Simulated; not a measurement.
# GdMg3 (AuCu3 type): other levels of theory at one geometry

The task here is to estimate one member of a computed series from the others.

Computed with an electronic-structure code (DFT at several levels, plane waves, PAW, unless a step's input says otherwise).

4 further runs of the same task are left out: 4 that didn't finish. Runs told in other sessions of the task aren't counted.

## Starting point

The structure is cubic, space group Pm-3m (No. 221). Conventional cell: a = 4.697 Å, b = 4.697 Å, c = 4.697 Å, α = 90.00°, β = 90.00°, γ = 90.00°. Gd (site symmetry m-3m) is surrounded by 12 Mg at 3.32 Å. Mg (site symmetry 4/mmm) has 4 Gd at 3.32 Å and 8 Mg at 3.32 Å in its first shell of neighbours.

As a file:

```cif
data_structure
_symmetry_space_group_name_H-M 'P 1'
_symmetry_Int_Tables_number 1
_cell_length_a 6.6426
_cell_length_b 6.6426
_cell_length_c 9.3941
_cell_angle_alpha 45.000
_cell_angle_beta 45.000
_cell_angle_gamma 60.000
_cell_volume 207.26
loop_
_atom_site_label
_atom_site_type_symbol
_atom_site_fract_x
_atom_site_fract_y
_atom_site_fract_z
_atom_site_occupancy
Gd1 Gd 0.00000 0.00000 0.00000 1
Mg1 Mg 0.00000 0.50000 0.00000 1
Mg2 Mg 0.50000 0.50000 0.50000 1
Mg3 Mg 0.50000 0.00000 0.00000 1
Gd2 Gd 0.00000 0.00000 0.50000 1
Mg4 Mg 0.00000 0.50000 0.50000 1
Mg5 Mg 0.50000 0.50000 0.00000 1
Mg6 Mg 0.50000 0.00000 0.50000 1
```

This cell comes from an earlier session at PBE+U (U_eff = 6 eV on Gd 4f): 25.907 Å³/atom at -0.02 GPa, on a 6×6×3 mesh, metallic, spin moments in the atoms' spheres Gd 7.54, -7.54 μB. The large moments point both ways and cancel.

Levels to run: PBE+U with U = 3 eV on Gd 4f; PBE+U with U = 1 eV on Gd 4f; PBE+U+SOC with U = 6 eV on Gd 4f, moments along [001]. Hardware: 2 threads of Arm Neoverse V2, shared host.

Set-up of the first run:

File input.yaml:

```yaml
crystal:
  lattice:
    - [4.6970531488, 0.0, 4.6970531488]
    - [0.0, 4.6970531488, 4.6970531488]
    - [0.0, 0.0, 9.3941062976]
  atoms:
    - { symbol: Gd, position: [0.0, 0.0, 0.0], spin: 8.29 }
    - { symbol: Mg, position: [0.0, 0.5, 0.0] }
    - { symbol: Mg, position: [0.5, 0.5, 0.5] }
    - { symbol: Mg, position: [0.5, 0.0, 0.0] }
    - { symbol: Gd, position: [0.0, 0.0, 0.5], spin: -8.29 }
    - { symbol: Mg, position: [0.0, 0.5, 0.5] }
    - { symbol: Mg, position: [0.5, 0.5, 0.0] }
    - { symbol: Mg, position: [0.5, 0.0, 0.5] }
basis:
  ecutwfc: 420
  ecutrho_ratio: 4
kpoints:
  mp_grid: { grid: [6, 6, 3] }
hamiltonian:
  xc: pbe
  hubbard: { sites: [{ species: Gd, l: f, u_eff: 3.0 }] }
scf:
  occupations: { method: gaussian, width: 0.05 }
  lower_state_search: "off"
output:
  forces: true
  stress: true
  eigenvalues: true
  populations: true
  hubbard: { sites: [{ species: Gd, l: f }] }
  dos: { projected: true, de: 0.02 }
magnetization:
  spin_polarized: true
checkpoint:
  read: start.run
  write: ck
  compress: false
  write_wavefunctions: false
  write_every: 100000
```

start.run holds the state of a PBE+U run on this cell.

Command:

```console
$ dft run input.yaml --threads 2 --pin off --max-ram 2662MiB --backend cpu --events-out ev --progress --plain --runs-dir out
```

Among the steps run: PBE+U with U = 3 eV on Gd 4f; PBE+U with U = 1 eV on Gd 4f; Seeding on a coarse mesh: PBE+U+SOC with U = 6 eV on Gd 4f, moments along [001]; PBE+U+SOC with U = 6 eV on Gd 4f, moments along [001].

One of the session's tables, all rows but one given; the rest of the session is left out.

| level | largest spin moment (μB) |
| --- | --- |
| PBE+U with U = 6 eV on Gd 4f | 7.54 |
| PBE+U with U = 1 eV on Gd 4f | 7.47 |
| PBE+U with U = 3 eV on Gd 4f | 7.52 |
| PBE+U+SOC with U = 6 eV on Gd 4f, moments along [001] | ? |

**Question.** Estimate the row for PBE+U+SOC with U = 6 eV on Gd 4f, moments along [001].

**Answer.** largest spin moment (μB): 7.49. In the column «largest spin moment (μB)» it lies between PBE+U with U = 1 eV on Gd 4f (7.47) and PBE+U with U = 3 eV on Gd 4f (7.52).

Runs that start from the base's state can stay on it, so another U may have a lower state that wasn't reached. Total energies of different levels have different zeros and can't be compared.

To keep in mind: Warnings in the runs' records: filled band counts differ across k points, stress scf threshold loose, consumer jobs ram shed, stability check not made.

Timing: 5 timed runs behind this (inputs of 8 atoms) took 12 s to 3.5 min of wall time each (median 2.2 min), on 2 threads of Arm Neoverse V2. Of these: PBE+U single point (2 runs), 12 to 13 s each; PBE+U single point with spin-orbit coupling (2 runs), 2.2 to 3 min each. This isn't a like-for-like benchmark. The machines were shared, so the times are rough. The program was a development build.
